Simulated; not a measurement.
An input:

```yaml
crystal:
  lattice:
    - [-1.6513495561, 1.6513495561, 1.6513495561]
    - [1.6513495561, -1.6513495561, 1.6513495561]
    - [1.6513495561, 1.6513495561, -1.6513495561]
  atoms:
    - { symbol: Au, position: [0.0, 0.0, 0.0] }
hamiltonian:
  xc: pbe
  pseudopotentials:
    kind: paw
    paw:
      Au: "pseudopotentials/Au.paw"
basis:
  ecutwfc: 420
  fft_grid_basis: typed
kpoints:
  mp_grid: { grid: [22, 22, 22], shift: [0, 0, 0] }
magnetization:
  spin_polarized: false
scf:
  occupations: { method: fermi_dirac, width: 0.1 }
```

and its output:

```
Engine: dft, x86_64-unknown-linux-gnu
Pseudopotentials: kind: paw
Pseudopotential: Au, paw, valence charge 19, recommended cutoff 420 eV (normal) 
Functional definition: PBE
  parameter kappa = 0.804
  parameter beta = 0.06672455060314922
  exchange = pbe_x(kappa = kappa, mu = beta*pi^2/3)
  correlation = pbe_c(beta = beta)
Crystal: 1 atoms, lattice volume = 18.013 Å³
Basis set: ecut = 420 eV, 369 PW (Γ)
Bands: 14, of which v1, the nominal top of the filled ones, is band 10 counted from 1 (9 counted from 0)
Symmetry: 48 space group operations
Space group: Im-3m (ITA 229), of the structure as read, at distance tolerance 2.6e-5 Å
k-points: 328 of 10648
Non-local potential: Au, projectors of the file, l = 0: 3, l = 1: 2, l = 2: 2, l = 3: 1
PAW form: soft (Blöchl's): semilocal exchange-correlation on the pseudo side does not see the compensation charge
PAW one-centre angular grid: Au, 590 points (default); XC on 64 Gauss nodes
Initial density: superposition of atomic densities (neutral atoms: chi_scale 0, normalization atom), corrected by the library's trained network
Initial wavefunctions: pseudopotential atomic-orbital guess
Functional: x = pbe(κ = 0.804, μ = 0.2195149727645171), c = pbe(β = 0.06672455060314922)
SCF iter   1: F=—  HF=-13149.312332 eV  |F-HF|=—  |Δ(HF+E_count)|=         —  Δρ=1.72e-3  dr2=8.35e-5  ethr=1.77e-3  ⟨swp⟩=4.6  Hψ=22979  notcnv=0
SCF iter   2: F=—  HF=-13149.312721 eV  |F-HF|=—  |Δ(HF+E_count)|=   3.89e-4  Δρ=9.62e-4  dr2=2.77e-5  ethr=4.39e-7  ⟨swp⟩=2.4  Hψ=10196  notcnv=0
SCF iter   3: F=—  HF=-13149.312802 eV  |F-HF|=—  |Δ(HF+E_count)|=   8.19e-5  Δρ=5.95e-5  dr2=1.95e-7  ethr=1.46e-7  ⟨swp⟩=2.0  Hψ=6360  notcnv=0
iter 4 did not close the SCF: its close was put off for the readings that it lacked (scf_convergence_deferred on its scf_iter line)
SCF iter   4: F=-13149.312803 eV  HF=-13149.312803 eV  |F-HF|=5.90e-9  |Δ(HF+E_count)|=   2.64e-7  Δρ=1.19e-5  dr2=1.47e-8  ethr=1.03e-9  ⟨swp⟩=2.1  Hψ=5843  notcnv=0
iter 5 did not close the SCF: its close was put off for the readings that it lacked (scf_convergence_deferred on its scf_iter line)
SCF iter   5: F=-13149.312803 eV  HF=-13149.312803 eV  |F-HF|=3.60e-10  |Δ(HF+E_count)|=   9.34e-9  Δρ=2.87e-6  dr2=7.23e-10  ethr=7.72e-11  ⟨swp⟩=2.0  Hψ=6284  notcnv=0
SCF iter   6: F=-13149.312803 eV  HF=-13149.312803 eV  |F-HF|=3.09e-11  |Δ(HF+E_count)|=  4.95e-10  Δρ=6.79e-7  dr2=4.27e-11  ethr=3.81e-12  ⟨swp⟩=1.0  Hψ=13133  notcnv=0
SCF 1 converged in 6 iterations: F = -13149.312803 eV  dr2 = 4.27e-11
SCF converged after 6 iterations
Free energy (F): -13149.312803 eV
Harris-Foulkes:  -13149.312803 eV  (|F-HF|=3.09e-11)
Internal energy: -13149.303861 eV  (E = F + TS)
E sigma→0 (E₀):  -13149.308332 eV
Entropy (-TS):   -0.008941 eV (-8.941 meV/atom)
Fermi energy:    19.171199 eV
--- Per-component energies (eV) ---
  E_band       = -231.028451
  E_kinetic    = 604.145004
  E_local      = -1785.593422  (includes V_loc(G=0)·N_el)
  E_nonlocal   = 74.259953
  E_hartree    = 756.260445
  E_xc         = -227.687814
  E_vxc        = -274.792171  (∫ρ·V_xc dr)
  E_paw        = -9706.709917  (= ΣΔE_a)
  E_vpaw       = -361.570008  (= ΣTr[D̂ρ^β])
  E_aug_tail   = 0.001434  (compensation charges beyond the density's cutoff)
  E_ewald      = -2863.979546
  E_smearing   = -0.008941  (= −TS)
  E_closure    = -0.000000  (closes the sum)
  Σ components = -13149.312803   (vs F -13149.312803, Δ=0.00e0)
```

Timing: the run behind this needed 5.9 s of wall time on one thread (processor not recorded). The program was a development build.
